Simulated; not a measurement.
All numbers below come from an electronic-structure code, DFT PBE, scalar-relativistic, plane waves, PAW. All cells share a 420 eV cutoff and Γ-centred k meshes spaced at most about 0.3 Å⁻¹ (about 0.25 or finer for metals, 2π included). Collinear spin in cells that started with moments and kept them past the coarse steps, no spin elsewhere.

Temperature and zero-point effects are left out. All come from trial cells, and lower structures may exist.

**Question.** Which of these relaxed structures of BeZn₄O is the lowest in energy?
A. Space group P4/mmm (No. 123), tetragonal, a = 3.842 Å, c = 5.594 Å. Around Be lie 8 Zn at 2.46 Å and 4 O at 2.72 Å; Zn has 2 Be at 2.46 Å, 2 O at 2.46 Å, 1 Zn at 2.52 Å, 4 Zn at 2.72 Å and 1 Zn at 3.08 Å; around O lie 8 Zn at 2.46 Å and 4 Be at 2.72 Å.
B. Space group P4/mmm (No. 123), tetragonal, a = 3.836 Å, c = 5.570 Å. Be has 8 Zn at 2.35 Å; Zn is surrounded by 2 Be at 2.35 Å, 2 O at 2.39 Å and 6 Zn at 2.71–2.84 Å; O is surrounded by 8 Zn at 2.39 Å.
C. Space group P6/mmm (No. 191), hexagonal, a = 4.208 Å, c = 5.502 Å. Be is surrounded by 6 Zn at 2.43 Å and 2 O at 2.75 Å; Zn on its first site is surrounded by 3 Be at 2.43 Å, 3 Zn at 2.43 Å and 2 Zn at 2.75 Å; Zn on its second site is surrounded by 3 O at 2.43 Å, 3 Zn at 2.43 Å and 2 Zn at 2.75 Å; O is surrounded by 6 Zn at 2.43 Å and 2 Be at 2.75 Å.
D. Space group P6/mmm (No. 191), hexagonal, a = 4.485 Å, c = 4.731 Å. Around Be lie 2 O at 2.37 Å and 12 Zn at 2.84 Å; Zn is surrounded by 2 Zn at 2.36–2.38 Å, 3 Zn at 2.59 Å, 3 Be at 2.84 Å and 3 O at 2.85 Å; O is surrounded by 2 Be at 2.37 Å and 12 Zn at 2.85 Å (long contacts).

**Answer.** B. It has space group P4/mmm (No. 123); the next, A, with space group P4/mmm (No. 123), lies 223 meV/atom higher. Largest moments: B no spin, A no spin, C no spin, D 0.5 μB. Counting Be or Zn atoms around O (for each partner element, those within 1.25 times its shortest distance or 1.15 times the sum of covalent radii, where it is the nearest in units of that sum or under 1.3; the shortest distance is added where it is long for a bond), the lowest has O 8 from 2.4 Å and the next has O 8 from 2.5 Å.

Another magnetic order may lie lower. Cells relaxed within their symmetry can be saddle points. Some candidate types were left out of the draw beforehand, so a known form may be missing.

Time and hardware: 4 of the runs behind this (PBE cell relaxation; inputs of 6 atoms) took 85 s to 12 min of wall time each, on one thread of Intel Xeon at 2.7 GHz. Launch command: `dft run input.yaml --threads 1 --pin off --max-ram 2560MiB --backend cpu --events-out ev --progress --plain --runs-dir out`. The hosts were shared with other jobs. The program was a development build.
